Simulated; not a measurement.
Structure: Ca3SnO in the antiperovskite structure, at its r2SCAN minimum. It is cubic, Pm-3m (No. 221); conventional cell a = 4.817 Å, 22.36 Å³ an atom. Sn has 12 Ca at 3.41 Å; O has 6 Ca at 2.41 Å; Ca has 2 O at 2.41 Å and 4 Sn at 3.41 Å.

```cif
data_structure
_symmetry_space_group_name_H-M 'Pm-3m'
_symmetry_Int_Tables_number 221
_cell_length_a 4.8175
_cell_length_b 4.8175
_cell_length_c 4.8175
_cell_angle_alpha 90.000
_cell_angle_beta 90.000
_cell_angle_gamma 90.000
_cell_volume 111.80
loop_
_atom_site_label
_atom_site_type_symbol
_atom_site_symmetry_multiplicity
_atom_site_Wyckoff_symbol
_atom_site_fract_x
_atom_site_fract_y
_atom_site_fract_z
_atom_site_occupancy
Sn1 Sn 1 a 0.00000 0.00000 0.00000 1
O1 O 1 b 0.50000 0.50000 0.50000 1
Ca1 Ca 3 c 0.50000 0.50000 0.00000 1
```

3 runs of the program on this cell differ in the functional (and in the settings that go with it). Levels are in eV from each run's valence top; v1 is the last filled band, c1 the first empty one.

Run A, mean stress 0.0 GPa (compression positive):
```tsv
point	v4	v3	v2	v1	c1	c2
Γ	-4.41	0.00	0.00	0.00	0.14	0.14
X	-4.51	-3.34	-0.92	-0.92	1.24	1.54
M	-4.63	-2.41	-2.41	-1.07	1.85	2.34
R	-5.57	-1.76	-1.76	-1.76	1.28	1.28
Γ–X (0.10)	-4.42	-0.36	-0.05	-0.05	0.16	0.44
```

Run B, mean stress -4.1 GPa (compression positive):
```tsv
point	v4	v3	v2	v1	c1	c2
Γ	-4.26	-0.17	-0.17	0.00	0.00	0.00
X	-4.37	-3.32	-0.96	-0.96	0.94	1.01
M	-4.50	-2.34	-2.34	-1.08	1.34	1.85
R	-5.48	-1.66	-1.66	-1.66	0.84	0.84
Γ–X (0.10)	-4.27	-0.48	-0.15	-0.07	-0.07	0.22
```

Run C, mean stress +0.4 GPa (compression positive):
```tsv
point	v4	v3	v2	v1	c1	c2
Γ	-5.06	0.00	0.00	0.00	0.40	0.40
X	-5.16	-3.63	-0.92	-0.92	1.55	2.09
M	-5.28	-2.60	-2.60	-1.05	1.91	2.79
R	-6.27	-1.92	-1.92	-1.92	1.55	1.55
Γ–X (0.10)	-5.06	-0.33	-0.04	-0.04	0.42	0.66
```

Problem. Match the runs to LDA, r2SCAN, HSE06.

Solution. A is r2SCAN, B is LDA, C is HSE06. In order of the gap: LDA none (overlap 0.07), r2SCAN 0.14, HSE06 0.40 eV. The stress vanishes for r2SCAN, which relaxed the cell.

Note: simulated data, non-magnetic, for a generated structure that need not be the stable one.

No spin-orbit coupling is included; it can move band edges with weight on the heavy atoms by tenths of an eV.

The stress of a hybrid is loosely converged in these runs.

Where bands overlap, v1 and c1 are numbered by the electron count and aren't everywhere filled or empty.

Where an edge lies off the special points, it is a point of the mesh or the k point where a search put PBE's edge or least direct gap, reused for the other functionals, whose own edges may lie a little apart.

Gaps or overlaps of about a tenth of an eV are at the limit of these meshes: between the points read a gap can be smaller or closed.

The meshes of the hybrids are coarse, so their gaps aren't converged to the digits shown.

Wall times with 5 atoms in the input: LDA single point, 1.2 s; PBE band structure, 1.9 s; r2SCAN single point, 2.8 s; PBE relaxation, 5.2 s; r2SCAN relaxation, 8.3 s; HSE06 single point, 31 s. They ran on 4 threads of Arm Neoverse V2. Launch command: `dft run input.yaml --threads 4 --pin off --max-ram 7372MiB --backend cpu --events-out ev --progress --plain --runs-dir out`. Each time covers all that its run computed. The hosts were shared with other jobs. The program was a development build.
